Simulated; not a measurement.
Recipe of this trial structure of Cd₃SnO: random cell by space group and Wyckoff sites (P4mm, No. 99). Its size is a rough estimate.

Space group P4mm (No. 99). a = 3.717 Å, b = 3.717 Å, c = 7.936 Å, α = 90.00°, β = 90.00°, γ = 90.00°
```json
{"atom": "Cd", "site": "1a", "symmetry": "4mm", "x": "0.0000", "y": "0.0000", "z": "0.1076"}
{"atom": "Cd", "site": "1b", "symmetry": "4mm", "x": "0.5000", "y": "0.5000", "z": "0.1998"}
{"atom": "Cd", "site": "1b", "symmetry": "4mm", "x": "0.5000", "y": "0.5000", "z": "0.4643"}
{"atom": "Sn", "site": "1a", "symmetry": "4mm", "x": "0.0000", "y": "0.0000", "z": "0.6115"}
{"atom": "O", "site": "1a", "symmetry": "4mm", "x": "0.0000", "y": "0.0000", "z": "0.4284"}
```

Theory: DFT PBE, scalar-relativistic, plane waves, PAW. Cutoff 420 eV, Gaussian smearing, Γ-centred meshes. Cell and atoms relax first on a coarse mesh, the cell is then made exact in the group found at 0.06 to 0.08 Å, and last on a converged mesh; the steps can't lower the symmetry of their start. No spin polarisation.

A guess keeps its type if space group and coordination stay and the shape of the cell changes little (axis ratios within about 15 %, angles within 6°); the volume may change.

**Question.** Does this structure survive the relaxation?

**Answer.** It doesn't keep its type. The symmetry stays P4mm (No. 99). The volume per atom shrinks by 4.7 %, from 21.9 to 20.9 Å³. The shortest distance goes from 1.45 Å (Sn–O) to 2.16 Å (Sn–O). The ratio c/a of the conventional cell changes by a factor of 1.56. Counting neighbours within 15 % of an atom's shortest distance, the start has Cd 1/5, O 1, Sn 1 and the end Cd 4/12/13, O 5, Sn 1. In detail, at the end Cd on its first site is surrounded by 12 Cd at 3.15–3.24 Å and 1 O at 3.28 Å; Sn has 1 O at 2.16 Å, 4 Sn at 3.15 Å and 4 Cd at 3.56 Å; O is surrounded by 1 Sn at 2.16 Å, 4 Cd at 2.42 Å, 4 O at 3.15 Å and 1 Cd at 3.28 Å; 2 more sites not described.

```xyz
5
Lattice="3.1537 0.0000 0.0000 0.0000 3.1537 0.0000 0.0000 0.0000 10.5060" Properties=species:S:1:pos:R:3 pbc="T T T"
Cd    0.0000    0.0000    2.0494
Cd    1.5769    1.5769   10.2656
Cd    1.5769    1.5769    4.4016
Sn    0.0000    0.0000    7.4898
O     0.0000    0.0000    5.3329
```

The last run used a 10×10×4 mesh (in the run's order of axes) for its 5-atom cell and Gaussian smearing of 0.10 eV. Symmetry constrained the relaxation, so the result can be a saddle point.

In counts of neighbours, a slash parts the counts of unlike sites.

Run times: 3 of the runs behind this (PBE cell relaxation; inputs of 5 atoms) needed 67 s to 9.6 min of wall time each, on one thread of Intel Xeon Platinum 8259CL (Skylake/Cascade Lake). Launch command: `dft run input.yaml --threads 1 --pin off --max-ram 2560MiB --backend cpu --events-out ev --progress --plain --runs-dir out`. The hosts were shared, so the times are rough. The program was a development build.
